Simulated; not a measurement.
# LaBi: the cell at several levels of theory

One table from this session's results is given with a row withheld; the runs are named, their logs left out.

Code: an electronic-structure code. PAW datasets, plane waves, zero pressure. Calculated at 0 K for a non-magnetic cell.

### The structure to begin with

The symmetry is Fm-3m (No. 225, cubic); conventional cell a = 7.420 Å, 51.06 Å³ an atom. Near La stand 6 Bi at 3.71 Å; near Bi stand 6 La at 3.71 Å.

The structure in full:

```xyz
2
Lattice="0.0000 3.7099 3.7099 3.7099 0.0000 3.7099 3.7099 3.7099 0.0000" Properties=species:S:1:pos:R:3 pbc="T T T"
La    0.0000    0.0000    0.0000
Bi    3.7099    3.7099    3.7099
```

The first run:

input.yaml

```yaml
crystal:
  lattice:
    - [0.0, 3.709904, 3.709904]
    - [3.709904, 0.0, 3.709904]
    - [3.709904, 3.709904, 0.0]
  atoms:
    - { symbol: La, position: [0.0, 0.0, 0.0] }
    - { symbol: Bi, position: [0.5, 0.5, 0.5] }
kpoints:
  mp_grid: { grid: [6, 6, 6] }
hamiltonian:
  xc: pbe
scf:
  occupations: { method: fermi_dirac, width: 0.02 }
relax:
  f_tol: 0.005
  cell: {}
```

Started as:

```sh
$ dft run input.yaml --threads 4 --pin off --max-ram 7372MiB --backend cpu --events-out ev --progress --plain --runs-dir out
```

Among the steps run: PBE: cell and atoms; Relaxing with r2SCAN; PBEsol: cell and atoms; LDA: cell and atoms; Relaxation with HSE06.

One of the session's tables, all rows but one given; the rest of the session is left out.

It belongs to the step «The cells side by side». 

```
 level  a (Å)  volume (Å³/atom)
   PBE  6.664            36.996
r2SCAN  6.660            36.926
PBEsol  6.561            35.310
   LDA  6.507            34.437
 HSE06      ?                 ?
```

Q: Estimate the row for HSE06 from the others.

**Answer.** a (Å): 6.632; volume (Å³/atom): 36.466. In the column «a (Å)» it lies between PBEsol (6.561) and r2SCAN (6.660).

The first relaxation changed the volume by -27.5 % from the start. LDA gives the smallest cell and PBE the largest; they differ by 7.4 % in volume, a mean of 2.4 % in length. The meshes differ: PBE 6×6×6, r2SCAN 6×6×6, PBEsol 6×6×6, LDA 6×6×6, HSE06 4×4×4.

Caveats from the session: Warnings in the runs' records: filled band counts differ across k points.

Wall-clock times with 2 atoms in the input: LDA relaxation, 1.4 s; PBEsol relaxation, 1.4 s; PBE relaxation, 2 s; r2SCAN relaxation, 2.1 s; HSE06 relaxation, 20 s. They ran on 4 threads of Intel Xeon 6975P-C (Granite Rapids). Each time covers all that its run computed. The hosts were shared, and the program was a development build.
